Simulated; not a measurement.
**Polymorphs and borrowed structures of ScGaS3**

ScGaS3 was placed in 6 structures, borrowed from other compounds or built from prototypes, and relaxed with PBEsol and then r2SCAN+rVV10, symmetry kept. Energies are static, from a final single point; gaps are the least over its mesh and special points. Computed values alone, no measurements; non-magnetic cells, some hypothetical.

```json
{"start": "CsInF3 type (No. 225)", "ends in": "Pm-3m", "volume (Å³/atom)": "19.70", "energy, r2SCAN+rVV10 (meV/atom)": "838", "gap, r2SCAN+rVV10 (eV)": "metal", "shaken (PBEsol)": "not tested"}
{"start": "KVCl3 type (No. 194)", "ends in": "P6_3/mmc", "volume (Å³/atom)": "18.41", "energy, r2SCAN+rVV10 (meV/atom)": "772", "gap, r2SCAN+rVV10 (eV)": "metal", "shaken (PBEsol)": "not tested"}
{"start": "NaNbO3 type (No. 148)", "ends in": "R-3", "volume (Å³/atom)": "19.42", "energy, r2SCAN+rVV10 (meV/atom)": "0", "gap, r2SCAN+rVV10 (eV)": "1.53", "shaken (PBEsol)": "not tested"}
{"start": "SrTiO3 type (No. 140)", "ends in": "I4/mcm", "volume (Å³/atom)": "18.86", "energy, r2SCAN+rVV10 (meV/atom)": "405", "gap, r2SCAN+rVV10 (eV)": "0.12", "shaken (PBEsol)": "not tested"}
{"start": "NaNbO3 type (No. 161)", "ends in": "R3c", "volume (Å³/atom)": "19.77", "energy, r2SCAN+rVV10 (meV/atom)": "12", "gap, r2SCAN+rVV10 (eV)": "1.80", "shaken (PBEsol)": "not tested"}
{"start": "KZnF3 type (No. 221)", "ends in": "Pm-3m", "volume (Å³/atom)": "19.69", "energy, r2SCAN+rVV10 (meV/atom)": "837", "gap, r2SCAN+rVV10 (eV)": "metal", "shaken (PBEsol)": "falls 804 meV"}
```
Energies count from the lowest cell; the last column tells what a randomly displaced small cell does when relaxed without symmetry, which tests only the distortions that fit it.

Of the symmetric cells the lowest is the one started from NaNbO3 type (No. 148), which ends in R-3 (No. 148), 12 meV an atom below the next (NaNbO3 type (No. 161)). With PBEsol alone and the shaken cells counted, the lowest of the cells computed is the shaken one from KZnF3 type (No. 221) (Pm), about 28 meV an atom below the lowest symmetric cell, that from NaNbO3 type (No. 148). Other structures, not tried here, could lie lower.

The start from CsInF3 type (No. 225) relaxes into the same structure as KZnF3 type (No. 221). The cells shaken are PBEsol's, whose volumes can differ from those tabled by ten per cent. The falls are PBEsol's, in meV an atom on the shaken cell's own mesh; a cell that falls isn't a minimum, and its place in the table may change once it distorts.

The cells in order of energy (the first three):
- NaNbO3 type (No. 148): R-3, 19.42 Å³ an atom. Sc has 6 S at 2.54–2.59 Å; Ga has 6 S at 2.40–2.54 Å; S has 2 Ga at 2.40–2.54 Å and 2 Sc at 2.54–2.59 Å.
- NaNbO3 type (No. 161): R3c, 19.77 Å³ an atom. Sc has 6 S at 2.55–2.56 Å; Ga has 6 S at 2.34–2.71 Å; S has 2 Ga at 2.34–2.71 Å and 2 Sc at 2.55–2.56 Å.
- SrTiO3 type (No. 140): I4/mcm, 18.86 Å³ an atom. Sc has 8 S at 2.74–3.18 Å; Ga has 6 S at 2.33–2.39 Å; S has 2 Ga at 2.39 Å and 2 Sc at 2.74 Å; S has 2 Ga at 2.33 Å and 4 Sc at 3.18 Å.

The lowest symmetric cell:
```
CELL_PARAMETERS angstrom
3.14019 1.81299 5.68636
-3.14019 1.81299 5.68636
0.00000 -3.62598 5.68636
ATOMIC_POSITIONS crystal
Sc 0.65335 0.65335 0.65335
Sc 0.34665 0.34665 0.34665
Ga 0.84922 0.84922 0.84922
Ga 0.15078 0.15078 0.15078
S 0.05980 0.76157 0.43898
S 0.76157 0.43898 0.05980
S 0.43898 0.05980 0.76157
S 0.94020 0.23843 0.56102
S 0.23843 0.56102 0.94020
S 0.56102 0.94020 0.23843
```

Spin-orbit coupling is left out.

Wall time of the runs with 5 to 10 atoms in the input: r2SCAN+rVV10 single point (6 runs), 11 to 39 s each; PBEsol relaxation (7 runs), 8.9 s to 11 min each; r2SCAN+rVV10 relaxation (6 runs), 20 s to 1.9 min each. They ran on 2 to 4 threads of various AMD EPYC, Arm Neoverse and Intel Xeon processors. Launch command of the longest: `dft run input.yaml --threads 2 --pin off --max-ram 2211MiB --backend cpu --events-out ev --progress --plain --runs-dir out`. This isn't a like-for-like benchmark. The hosts were shared, so the times are rough. The program was a development build.
